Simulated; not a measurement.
# Phonon-limited resistivity of Zn-Re-Zn stack of (111) layers

Wanted: the electron–phonon coupling λ, α²F(ω) and the phonon-limited resistivity of Zn-Re-Zn stack of (111) layers, on meshes from cheap to dear.

Calculated with an electronic-structure code; DFT PBE, scalar-relativistic, plane waves, PAW; PAW set soft_1.

## Step 1: The starting structure

The cell holds 3 atoms: 2 Zn and 1 Re. Its edges and angles: a = 2.750 Å, b = 2.750 Å, c = 15.490 Å, α = 90.0°, β = 90.0°, γ = 120.0°. Vacuum lies along c.

Coordinates:

```cif
data_structure
_symmetry_space_group_name_H-M 'P 1'
_symmetry_Int_Tables_number 1
_cell_length_a 2.7498
_cell_length_b 2.7498
_cell_length_c 15.4904
_cell_angle_alpha 90.000
_cell_angle_beta 90.000
_cell_angle_gamma 120.000
_cell_volume 101.44
loop_
_atom_site_label
_atom_site_type_symbol
_atom_site_fract_x
_atom_site_fract_y
_atom_site_fract_z
_atom_site_occupancy
Zn1 Zn 0.00000 0.00000 0.35506 1
Re2 Re 0.33333 0.66667 0.50000 1
Zn3 Zn 0.66667 0.33333 0.64494 1
```

## Step 2: Relaxing cell and atoms

The structure is brought to rest under this functional.

Contents of input.yaml:

```yaml
crystal:
  lattice:
    - [2.74983, 0.0, 0.0]
    - [-1.37491, 2.38142, 0.0]
    - [0.0, 0.0, 15.49045]
  atoms:
    - { symbol: Zn, position: [0.0, 0.0, 0.35505756] }
    - { symbol: Re, position: [0.33333333, 0.66666667, 0.5] }
    - { symbol: Zn, position: [0.66666667, 0.33333333, 0.64494244] }
  periodic: [true, true, false]
kpoints:
  mp_grid: { grid: [12, 12, 1] }
hamiltonian:
  xc: pbe
  pseudopotentials: { kind: paw, paw: { folder: soft_1 } }
scf:
  occupations: { method: gaussian, width: 0.1 }
output:
  forces: true
  stress: true
  eigenvalues: true
relax:
  adjacent_minimum: "off"
  f_tol: 0.005
  max_steps: 80
  cell: { stress_2d_tol: 0.02 }
```

On the command line:

```sh
dft run input.yaml --threads 4 --pin off --max-ram 12288MiB --backend cpu --events-out ev --progress --plain --runs-dir out
```

Numbers of over 12 decimals in the logs are rounded to 6 here.

The program printed:

```text
Warning: crystal.periodic: the lattice vector that does not repeat stood 0.000° off the slab's normal, 15.490 Å along it as the deck builds it. The run solves the slab on a vector along the normal, 32.781 Å long, with every atom where it was (on the deck's vector they left 11.00 Å outside them, and the widest stretch free of ions among them is 2.25 Å). A fractional position that the run reports is one of the run's ce [...]
crystal.periodic: the lattice vector that does not repeat stood 0.000° off the slab's normal, 15.490 Å along it as the deck builds it. The run solves the slab on a vector along the normal, 32.781 Å long, with every atom where it was (on the deck's vector they left 11.00 Å outside them, and the widest stretch free of ions among them is 2.25 Å). A fractional position that the run reports is one of the run's cell, which [...]
Engine: dft, aarch64-unknown-linux-gnu
Pseudopotentials: kind: paw
Pseudopotential: Zn, paw, valence charge 12, recommended cutoff 420 eV (normal), soft_1/Zn.paw
Pseudopotential: Re, paw, valence charge 15, recommended cutoff 420 eV (normal), soft_1/Re.paw
Functional definition: PBE
  parameter kappa = 0.804
  parameter beta = 0.066725
  exchange = pbe_x(kappa = kappa, mu = beta*pi^2/3)
  correlation = pbe_c(beta = beta)
Crystal: 3 atoms, lattice volume = 214.666 Å³
Basis set: ecut = 420 eV, 4195 PW (Γ), exchange–correlation on 40×40×450 points (8 copies of the dense FFT grid, shifted against one another)
Bands: 24, of which v1, the nominal top of the filled ones, is band 20 counted from 1 (19 counted from 0)
Symmetry: 12 space group operations
Space group: P-3m1 (ITA 164), of the structure as read, at distance tolerance 6.0e-5 Å
k-points: 19 of 144
Non-local potential: Zn, projectors of the file, l = 0: 2, l = 1: 2, l = 2: 3, l = 3: 1
Non-local potential: Re, projectors of the file, l = 0: 3, l = 1: 2, l = 2: 2, l = 3: 1
PAW form: soft (Blöchl's): semilocal exchange-correlation on the pseudo side does not see the compensation charge
PAW one-centre angular grid: Zn, 590 points (default); XC on 64 Gauss nodes
PAW one-centre angular grid: Re, 590 points (default); XC on 64 Gauss nodes
Initial density: superposition of atomic densities (neutral atoms: chi_scale 0, normalization atom)
Initial wavefunctions: pseudopotential atomic-orbital guess
Functional: x = pbe(κ = 0.804, μ = 0.219515), c = pbe(β = 0.066725)
SCF iter   1: F=—  HF=-17507.816329 eV  |F-HF|=—  |Δ(HF+E_count)|=         —  Δρ=3.58e-2  dr2=1.49e1  ethr=3.10e-3  ⟨swp⟩=18.4  Hψ=4750  notcnv=0
preconditioner: auto → LDOS  [metal: Δε(μ)=0.039 eV  Ē_g=7.631 eV  σ=0.100 eV  W_gap=0.21  n_scr=20 (ndim 8)  ℏωp=14.1 eV  f_vac=0.740  D(μ)=2.11/eV (n_scr^D=12)  β→1.0]
SCF iter   2: F=—  HF=-17507.195463 eV  |F-HF|=—  |Δ(HF+E_count)|=   6.21e-1  Δρ=3.18e-2  dr2=7.77e0  ethr=3.10e-3  ⟨swp⟩=5.4  Hψ=1473  notcnv=0  defer=7
SCF iter   3: F=—  HF=-17506.237401 eV  |F-HF|=—  |Δ(HF+E_count)|=   9.58e-1  Δρ=5.22e-3  dr2=4.55e-2  ethr=3.10e-3  ⟨swp⟩=3.8  Hψ=1364  notcnv=0  defer=6
SCF iter   4: F=—  HF=-17506.229683 eV  |F-HF|=—  |Δ(HF+E_count)|=   7.72e-3  Δρ=3.97e-3  dr2=1.98e-2  ethr=1.17e-4  ⟨swp⟩=3.2  Hψ=1322  notcnv=0  defer=8
SCF iter   5: F=—  HF=-17506.226772 eV  |F-HF|=—  |Δ(HF+E_count)|=   2.91e-3  Δρ=7.85e-4  dr2=2.11e-3  ethr=5.09e-5  ⟨swp⟩=2.8  Hψ=936  notcnv=0  defer=8
SCF iter   6: F=—  HF=-17506.227152 eV  |F-HF|=—  |Δ(HF+E_count)|=   3.80e-4  Δρ=4.20e-4  dr2=2.98e-4  ethr=5.42e-6  ⟨swp⟩=3.8  Hψ=1251  notcnv=0  defer=8
SCF iter   7: F=—  HF=-17506.227126 eV  |F-HF|=—  |Δ(HF+E_count)|=   2.61e-5  Δρ=1.16e-4  dr2=1.96e-5  ethr=7.63e-7  ⟨swp⟩=2.9  Hψ=950  notcnv=0  defer=8
SCF iter   8: F=—  HF=-17506.227124 eV  |F-HF|=—  |Δ(HF+E_count)|=   1.84e-6  Δρ=2.98e-5  dr2=2.23e-6  ethr=5.02e-8  ⟨swp⟩=3.6  Hψ=1017  notcnv=0  defer=8
SCF iter   9: F=—  HF=-17506.227125 eV  |F-HF|=—  |Δ(HF+E_count)|=   7.10e-7  Δρ=8.19e-6  dr2=1.22e-7  ethr=5.73e-9  ⟨swp⟩=4.2  Hψ=1124  notcnv=0  defer=8
iter 10 did not close the SCF: its close was put off until two iterations running show no level that it waits for move by more than its bar (scf_convergence_deferred on its scf_iter line)
SCF iter  10: F=-17506.227125 eV  HF=-17506.227125 eV  |F-HF|=7.12e-9  |Δ(HF+E_count)|=   5.13e-7  Δρ=1.66e-6  dr2=3.36e-9  ethr=2.56e-10  ⟨swp⟩=16.7  Hψ=3601  notcnv=0
iter 11 did not close the SCF: its close was put off until two iterations running show no level that it waits for move by more than its bar (scf_convergence_deferred on its scf_iter line)
SCF iter  11: F=-17506.227125 eV  HF=-17506.227125 eV  |F-HF|=5.06e-10  |Δ(HF+E_count)|=   8.65e-9  Δρ=1.97e-7  dr2=1.09e-10  ethr=8.63e-12  ⟨swp⟩=3.4  Hψ=1861  notcnv=0
SCF iter  12: F=-17506.227125 eV  HF=-17506.227125 eV  |F-HF|=5.82e-11  |Δ(HF+E_count)|=  5.46e-10  Δρ=8.73e-8  dr2=1.22e-11  ethr=1.00e-12  ⟨swp⟩=3.9  Hψ=1971  notcnv=0
SCF 1 converged in 12 iterations: F = -17506.227125 eV  dr2 = 1.22e-11
  greatest PAW one-centre occupation: 1.000 electrons in one spin orbital (limit 2), on the Re atom at site 1 (counted from 0), in its partial waves of l = 0
relax step   1: F+E_penalty+E_count = -17506.22712506 eV  Δ(F+E_penalty+E_count) = +0.000e0 eV  max|allowed force component| = 2.433e-2 eV/Å  Δτ_max = 0.0000 Å  P = -5.844 N/m  Ω = 214.666 Å³  fix = [c, alpha, beta]  reactions: c -0.000 N/m  (12 SCF iters, dr2 threshold 1.00e-7 eV, accepted)
Crystal: 3 atoms, lattice volume = 203.874 Å³
Basis set: ecut = 420 eV, 4063 PW (Γ), exchange–correlation on 40×40×450 points (8 copies of the dense FFT grid, shifted against one another)
Initial density: handed on by an earlier stage of this run
Initial wavefunctions: those handed on with the density
iter 1 solved again at ethr=6.32e-5 eV; its pass at ethr=3.10e-3 eV (dr2=2.47e-2 eV) is discarded
SCF iter   1: F=—  HF=-17506.291363 eV  |F-HF|=—  |Δ(HF+E_count)|=         —  Δρ=2.78e-3  dr2=2.70e-2  ethr=6.32e-5  ⟨swp⟩=4.2  Hψ=4568  notcnv=0
preconditioner: auto → LDOS  [metal: Δε(μ)=0.036 eV  Ē_g=8.665 eV  σ=0.100 eV  W_gap=0.20  n_scr=20 (ndim 8)  ℏωp=14.5 eV  f_vac=0.736  D(μ)=2.67/eV (n_scr^D=16)  β→1.0]
SCF iter   2: F=—  HF=-17506.291351 eV  |F-HF|=—  |Δ(HF+E_count)|=   1.24e-5  Δρ=3.57e-3  dr2=1.63e-2  ethr=6.32e-5  ⟨swp⟩=2.9  Hψ=977  notcnv=0
SCF iter   3: F=—  HF=-17506.286508 eV  |F-HF|=—  |Δ(HF+E_count)|=   4.84e-3  Δρ=5.63e-4  dr2=4.42e-4  ethr=4.18e-5  ⟨swp⟩=2.7  Hψ=1130  notcnv=0  defer=2
SCF iter   4: F=—  HF=-17506.286450 eV  |F-HF|=—  |Δ(HF+E_count)|=   5.79e-5  Δρ=1.99e-4  dr2=1.05e-4  ethr=1.13e-6  ⟨swp⟩=3.6  Hψ=1238  notcnv=0  defer=2
[...]
Crystal: 3 atoms, lattice volume = 203.558 Å³
iter 1 solved again at ethr=5.85e-5 eV; its pass at ethr=3.10e-3 eV (dr2=2.28e-2 eV) is discarded
SCF iter   1: F=—  HF=-17506.295942 eV  |F-HF|=—  |Δ(HF+E_count)|=         —  Δρ=1.74e-3  dr2=2.40e-2  ethr=5.85e-5  ⟨swp⟩=3.3  Hψ=4077  notcnv=0
preconditioner: auto → LDOS  [metal: Δε(μ)=0.019 eV  Ē_g=8.676 eV  σ=0.100 eV  W_gap=0.11  n_scr=20 (ndim 8)  ℏωp=14.5 eV  f_vac=0.734  D(μ)=3.37/eV (n_scr^D=18)  β→1.0]
SCF iter   2: F=—  HF=-17506.294539 eV  |F-HF|=—  |Δ(HF+E_count)|=   1.40e-3  Δρ=8.35e-4  dr2=3.48e-3  ethr=5.85e-5  ⟨swp⟩=2.3  Hψ=624  notcnv=0
SCF iter   3: F=—  HF=-17506.295352 eV  |F-HF|=—  |Δ(HF+E_count)|=   8.12e-4  Δρ=1.49e-3  dr2=2.54e-3  ethr=8.93e-6  ⟨swp⟩=3.3  Hψ=991  notcnv=0
SCF iter   4: F=—  HF=-17506.294359 eV  |F-HF|=—  |Δ(HF+E_count)|=   9.93e-4  Δρ=2.24e-4  dr2=5.55e-5  ethr=6.52e-6  ⟨swp⟩=2.7  Hψ=896  notcnv=0
SCF iter   5: F=—  HF=-17506.294371 eV  |F-HF|=—  |Δ(HF+E_count)|=   1.19e-5  Δρ=3.90e-5  dr2=2.88e-6  ethr=1.42e-7  ⟨swp⟩=3.5  Hψ=1259  notcnv=0  defer=1
SCF iter   6: F=-17506.294373 eV  HF=-17506.294373 eV  |F-HF|=1.98e-7  |Δ(HF+E_count)|=   1.85e-6  Δρ=1.26e-5  dr2=1.54e-7  ethr=7.69e-10  ⟨swp⟩=12.6  Hψ=4125  notcnv=0
SCF 3 converged in 6 iterations: F = -17506.294373 eV  dr2 = 1.54e-7
relax step   3: F+E_penalty+E_count = -17506.29437331 eV  Δ(F+E_penalty+E_count) = -7.917e-3 eV  max|allowed force component| = 6.337e-3 eV/Å  Δτ_max = 0.0473 Å  P = -0.217 N/m  Ω = 203.558 Å³  energy of the carried Pulay correction = +1.788e-3 eV  fix = [c, alpha, beta]  reactions: c -0.000 N/m  (6 SCF iters, dr2 threshold 3.00e-7 eV, accepted)
[...]
relax step   4: F+E_penalty+E_count = -17506.29459339 eV  Δ(F+E_penalty+E_count) = -2.201e-4 eV  max|allowed force component| = 1.719e-3 eV/Å  Δτ_max = 0.0056 Å  P = +0.017 N/m  Ω = 203.071 Å³  energy of the carried Pulay correction = +1.870e-3 eV  fix = [c, alpha, beta]  reactions: c +0.000 N/m  (6 SCF iters, dr2 threshold 5.62e-8 eV, accepted)
[...]
relax step   5: F+E_penalty+E_count = -17506.29262934 eV  Δ(F+E_penalty+E_count) = +1.964e-3 eV  max|allowed force component| = 1.653e-3 eV/Å  Δτ_max = 0.0000 Å  P = +0.022 N/m  Ω = 203.071 Å³  fix = [c, alpha, beta]  reactions: c +0.000 N/m  stress off target by 2.23e-2 N/m on what of the cell is left free  SCF on the basis re-selected at this cell (its energy is not comparable with the rows above)  (9 SCF iters)
[...]
relax step   6: F+E_penalty+E_count = -17506.29262818 eV  Δ(F+E_penalty+E_count) = +1.165e-6 eV  max|allowed force component| = 1.763e-4 eV/Å  Δτ_max = 0.0004 Å  P = +0.002 N/m  Ω = 203.084 Å³  energy of the carried Pulay correction = -2.091e-6 eV  fix = [c, alpha, beta]  reactions: c +0.000 N/m  (5 SCF iters, dr2 threshold 5.91e-10 eV, accepted)
iter 1 solved again at ethr=8.63e-8 eV; its pass at ethr=3.10e-3 eV (dr2=3.36e-5 eV) is discarded
SCF iter   1: F=—  HF=-17506.292657 eV  |F-HF|=—  |Δ(HF+E_count)|=         —  Δρ=1.79e-6  dr2=5.12e-9  ethr=8.63e-8  ⟨swp⟩=7.3  Hψ=7242  notcnv=0
eigensolver tolerance schedule: the retry pair's looser diagonalisation over-reported the residual by 6571.22 of it (diagonalisation noise at 0.22 of the residual, at the tolerance the schedule requests for it); recorded, not acted on — ethr = c·dr2/N_el stays at c = 1.0e-1
preconditioner: auto → LDOS  [metal: Δε(μ)=0.048 eV  Ē_g=8.648 eV  σ=0.100 eV  W_gap=0.26  n_scr=20 (ndim 8)  ℏωp=14.5 eV  f_vac=0.733  D(μ)=3.30/eV (n_scr^D=16)  β→1.0]
SCF iter   2: F=—  HF=-17506.292628 eV  |F-HF|=—  |Δ(HF+E_count)|=   2.90e-5  Δρ=4.53e-6  dr2=2.16e-8  ethr=1.31e-11  ⟨swp⟩=6.6  Hψ=2198  notcnv=0
SCF iter   3: F=—  HF=-17506.292628 eV  |F-HF|=—  |Δ(HF+E_count)|=   6.50e-9  Δρ=7.96e-7  dr2=1.78e-9  ethr=1.31e-11  ⟨swp⟩=2.6  Hψ=855  notcnv=0
SCF iter   4: F=—  HF=-17506.292628 eV  |F-HF|=—  |Δ(HF+E_count)|=   2.93e-9  Δρ=6.93e-7  dr2=8.84e-10  ethr=4.56e-12  ⟨swp⟩=2.7  Hψ=779  notcnv=0
SCF iter   5: F=—  HF=-17506.292628 eV  |F-HF|=—  |Δ(HF+E_count)|=  1.31e-10  Δρ=4.92e-7  dr2=4.85e-10  ethr=2.27e-12  ⟨swp⟩=1.5  Hψ=557  notcnv=0
SCF iter   6: F=—  HF=-17506.292628 eV  |F-HF|=—  |Δ(HF+E_count)|=  1.60e-10  Δρ=2.06e-7  dr2=1.13e-10  ethr=1.24e-12  ⟨swp⟩=3.1  Hψ=877  notcnv=0
SCF iter   7: F=—  HF=-17506.292628 eV  |F-HF|=—  |Δ(HF+E_count)|=  1.82e-11  Δρ=6.25e-8  dr2=1.07e-11  ethr=1.00e-12  ⟨swp⟩=1.6  Hψ=568  notcnv=0
SCF iter   8: F=-17506.292628 eV  HF=-17506.292628 eV  |F-HF|=5.09e-11  |Δ(HF+E_count)|=  1.09e-11  Δρ=3.84e-8  dr2=1.75e-12  ethr=1.00e-12  ⟨swp⟩=12.1  Hψ=4074  notcnv=0
SCF 7 converged in 8 iterations: F = -17506.292628 eV  dr2 = 1.75e-12
relax step   7: F+E_penalty+E_count = -17506.29262818 eV  Δ(F+E_penalty+E_count) = -2.183e-10 eV  max|allowed force component| = 1.723e-4 eV/Å  Δτ_max = 0.0000 Å  P = +0.002 N/m  Ω = 203.084 Å³  fix = [c, alpha, beta]  reactions: c +0.000 N/m  stress off target by 1.95e-3 N/m on what of the cell is left free  SCF on the basis re-selected at this cell (its energy is not comparable with the rows above)  (8 SCF iters)
basis re-selected at this cell: Δ(F+E_penalty+E_count) = -2.183e-10 eV, ΔP = +0.000 N/m vs the last step (what re-selecting the basis moved, of the pressure what is left beyond the Pulay correction that the steps carried, after the strain that the cell walked since its last selection, with what the two solves' SCF thresholds leave and, on support functions, any second-order correction that the steps lacked; it is no  [...]
SCF converged after 8 iterations
Free energy (F): -17506.292628 eV
Harris-Foulkes:  -17506.292628 eV  (|F-HF|=5.09e-11)
Internal energy: -17506.276122 eV  (E = F + TS)
E sigma→0 (E₀):  -17506.284375 eV
Entropy (-TS):   -0.016506 eV (-5.502 meV/atom)
Fermi energy:    -4.807877 eV
--- Per-component energies (eV) ---
  E_band       = -772.974936
  E_kinetic    = 815.759028
  E_local      = -138428.240030  (includes V_loc(G=0)·N_el)
  E_nonlocal   = 1714.734909
  E_hartree    = 68250.545260
  E_xc         = -512.387209
  E_vxc        = -390.752588  (∫ρ·V_xc dr)
  E_paw        = -12496.419674  (= ΣΔE_a)
  E_vpaw       = -985.566259  (= ΣTr[D̂ρ^β])
  E_aug_tail   = -0.000469  (compensation charges beyond the density's cutoff)
  E_ewald      = 63149.732062
  E_smearing   = -0.016506  (= −TS)
  E_closure    = 0.000000  (closes the sum)
  Σ components = -17506.292628   (vs F -17506.292628, Δ=0.00e0)
--- Forces (eV/Å), atoms counted from 1 ---
  atom   1  Zn     0.00000000     0.00000000    -0.00017234
  atom   2  Re    -0.00000000     0.00000000     0.00000000
  atom   3  Zn    -0.00000000    -0.00000000     0.00017234
  max |Σ_I F_I| component: 1.68e-29 eV/Å
--- 2D stress c σ (N/m, compression-positive) ---
        0.001952      -0.000000       0.000000
       -0.000000       0.001952      -0.000000
        0.000000      -0.000000       0.000000
  P = ½ c Tr σ = 0.0020 N/m
--- Band table (eV; the first three rows and the last of 19) ---
  k-point 0: bands = [... 16 lower, -10.3963, -6.9522, -5.9324, -5.9324, -5.8138, -2.6177, -2.6177, -0.7857]
  k-point 1: bands = [... 16 lower, -10.1934, -6.7503, -6.2071, -5.8251, -5.6503, -2.7159, -2.6974, -0.6159]
  k-point 2: bands = [... 16 lower, -9.5957, -6.7426, -6.1907, -5.9849, -4.8289, -2.9745, -2.5942, -0.1140]
  k-point 18: bands = [... 16 lower, -6.9162, -6.9162, -5.8053, -2.6093, -1.8735, -1.8735, -0.7284, -0.7284]
--- Relaxed structure (5 steps of the walk, 5 accepted, 2 SCFs on fresh bases) ---
  F+E_penalty+E_count = -17506.29262818 eV   max|allowed force component| = 1.723e-4 eV/Å   (the final SCF, on the basis selected at the relaxed cell)
  cell:  # Å, volume = 203.0835 Å³
    - [2.674617, -2.8077951665478013e-6, 0]
    - [-1.337306, 2.316288, 0]
    - [0, 0, 32.780894478792]
  atoms:
    - { symbol: Zn, position: [-2.257833314320269e-18, 0, 0.165222] }
    - { symbol: Re, position: [0.333333, 0.666667, 0.236273] }
    - { symbol: Zn, position: [0.666667, 0.333333, 0.307323] }
```

The job ended after 16 s (4 threads of Arm Neoverse V2, shared host; peak memory 0.55 GiB).

The steps of the relaxation:

```tsv
step	energy less that of the first step (eV)	largest force component (eV/Å)	volume (Å³)
1	0.0000	0.0243	214.67
2	-0.0593	0.1730	203.87
3	-0.0672	0.0063	203.56
4	-0.0675	0.0017	203.07
5*	-0.0655	0.0017	203.07
6	-0.0655	0.0002	203.08
7*	-0.0655	0.0002	203.08
```

Relaxation steps marked * repeat the geometry before them on a plane-wave basis chosen anew for their cell, so energy and pressure can jump there.

Forces are held to the 12 operations that the run works with; a distortion that breaks them can't arise in this run.

```tsv
cell as run	before	after	change
a (Å)	2.750	2.675	-2.7 %
b (Å)	2.750	2.675	-2.7 %
```

The atoms that moved most (Å, along periodic axes as changes of fractional coordinates times the final cell, across vacuum about the mean position):

```tsv
atom	dx	dy	dz	length
Zn3	0.000	0.000	0.084	0.084
Zn1	0.000	0.000	-0.084	0.084
```

Final coordinates:

```xyz
3
Lattice="2.6746 0.0000 0.0000 -1.3373 2.3163 0.0000 0.0000 0.0000 32.7809" Properties=species:S:1:pos:R:3
Zn    0.0000    0.0000    5.4161
Re    0.0000    1.5442    7.7452
Zn    1.3373    0.7721   10.0743
```

Numbers from this step:

| Item | Value |
| --- | --- |
| metallic on mesh | yes |
| gap on the k-mesh | 0 eV |

The relaxation ends with a largest force component of 1.7e-4 eV/Å.

## Step 3: Tight relaxation

Phonons are second derivatives about the minimum, so the remaining forces must be small: the thresholds are tightened.

input.yaml, the sections that differ from step 2:

```yaml
crystal:
  lattice:
    - [2.6746173065, -2.8078e-06, 0.0]
    - [-1.3373062216, 2.3162879367, 0.0]
    - [0.0, 0.0, 32.7808944788]
  atoms:
    - { symbol: Zn, position: [0.0, 0.0, 0.1652217728] }
    - { symbol: Re, position: [0.3333333333, 0.6666666667, 0.2362725338] }
    - { symbol: Zn, position: [0.6666666667, 0.3333333333, 0.3073232949] }
  periodic: [true, true, false]
scf:
  occupations: { method: methfessel_paxton, width: 0.2 }
relax:
  adjacent_minimum: "off"
  f_tol: 0.001
  max_steps: 60
  cell: { stress_2d_tol: 0.002 }
# kpoints, hamiltonian, output: as in step 2
```

The program printed:

```text
[the first part of the log is left out]
  E_vxc        = -390.751433  (∫ρ·V_xc dr)
  E_paw        = -12496.404788  (= ΣΔE_a)
  E_vpaw       = -985.542879  (= ΣTr[D̂ρ^β])
  E_aug_tail   = -0.000470  (compensation charges beyond the density's cutoff)
  E_ewald      = 63108.574508
  E_smearing   = -0.011533  (= −TS)
  E_closure    = 0.000000  (closes the sum)
  Σ components = -17506.290293   (vs F -17506.290293, Δ=0.00e0)
--- Forces (eV/Å), atoms counted from 1 ---
  atom   1  Zn     0.00000000    -0.00000000    -0.00001820
[...]
0.000000       0.000000      -0.000000
  P = ½ c Tr σ = -0.0006 N/m
--- Band table (eV; the first three rows and the last of 19) ---
[...]
--- Relaxed structure (5 steps of the walk, 5 accepted, 1 SCFs on fresh bases) ---
[...]
cell:  # Å, volume = 203.3227 Å³
    - [2.676191, -2.8094662691746293e-6, 0]
    - [-1.338093, 2.317651, 0]
    - [0, 0, 32.7808944788]
  atoms:
    - { symbol: Zn, position: [1.073922067670215e-19, 1.0739227185777783e-19, 0.165340] }
    - { symbol: Re, position: [0.333333, 0.666667, 0.236273] }
    - { symbol: Zn, position: [0.666667, 0.333333, 0.307205] }
```

It took 12 s on 4 threads; peak memory 0.54 GiB; 45 s of CPU time.

Little changed from the start: no atom moved by 0.005 Å and no cell edge by 0.1 %.

(Part 1 of 3 ends here.)

[Logs are printed without paths, hosts, clocks, repeated set-up lines and the standing remarks that a program may print on its own settings, such as how far it seeks lower states.]

[Hosts, paths, dates, database ids (printed as entryN), source tags and the programs' standing remarks are cut or masked in the printed files.]
